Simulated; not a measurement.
All numbers below come from an electronic-structure code, DFT PBE, scalar-relativistic, plane waves, PAW. Settings: cutoff 420 eV, Γ-centred meshes spaced at most about 0.3 Å⁻¹, and about 0.25 Å⁻¹ or finer for metals (2π included), Gaussian smearing. No spin polarisation.

Temperature and zero-point effects are left out.

**Question.** Which of these relaxed structures of Zr2AlN3 is the lowest in energy?
A.

Space group P6_3/mmc (No. 194). a = 3.094 Å, b = 3.094 Å, c = 16.231 Å, α = 90.00°, β = 90.00°, γ = 120.00°
```tsv
atom	site	symmetry	x	y	z
Zr	4f	3m.	0.3333	0.6667	0.0838
Al	2d	-6m2	0.3333	0.6667	0.7500
N	2a	-3m.	0.0000	0.0000	0.0000
N	4e	3m.	0.0000	0.0000	0.3265
```

B.

Space group P-3m1 (No. 164). a = 3.135 Å, b = 3.135 Å, c = 7.781 Å, α = 90.00°, β = 90.00°, γ = 120.00°
```
atom  site  symmetry       x       y       z
  Zr    2d       3m. 0.6667  0.3333  0.3320
  Al    1a      -3m. 0.0000  0.0000  0.0000
   N    2d       3m. 0.3333  0.6667  0.1437
   N    1b      -3m. 0.0000  0.0000  0.5000
```

C.

Space group P3m1 (No. 156). a = 3.389 Å, b = 3.389 Å, c = 8.372 Å, α = 90.00°, β = 90.00°, γ = 120.00°
| atom | site | symmetry | x | y | z |
| --- | --- | --- | --- | --- | --- |
| Zr | 1b | 3m. | 0.3333 | 0.6667 | 0.0125 |
| Zr | 1c | 3m. | 0.6667 | 0.3333 | 0.6610 |
| Al | 1a | 3m. | 0.0000 | 0.0000 | 0.3285 |
| N | 1c | 3m. | 0.6667 | 0.3333 | 0.9142 |
| N | 1a | 3m. | 0.0000 | 0.0000 | 0.5601 |
| N | 1b | 3m. | 0.3333 | 0.6667 | 0.2737 |

**Answer.** B. The next of these, A, lies 175 meV/atom higher. Counting N atoms around Al and Zr (those within 1.25 times the shortest such distance or 1.15 times the sum of covalent radii, 1.27 where that leaves under three): B has Zr 6, Al 6; A has Zr 6, Al 6; C has Zr 4, Al 4. All come from invented guesses.

For metals, differences of a few meV/atom aren't resolved. Cells relaxed within their symmetry can be saddle points. Some types were kept out of the candidates beforehand, so the set may lack a known form.
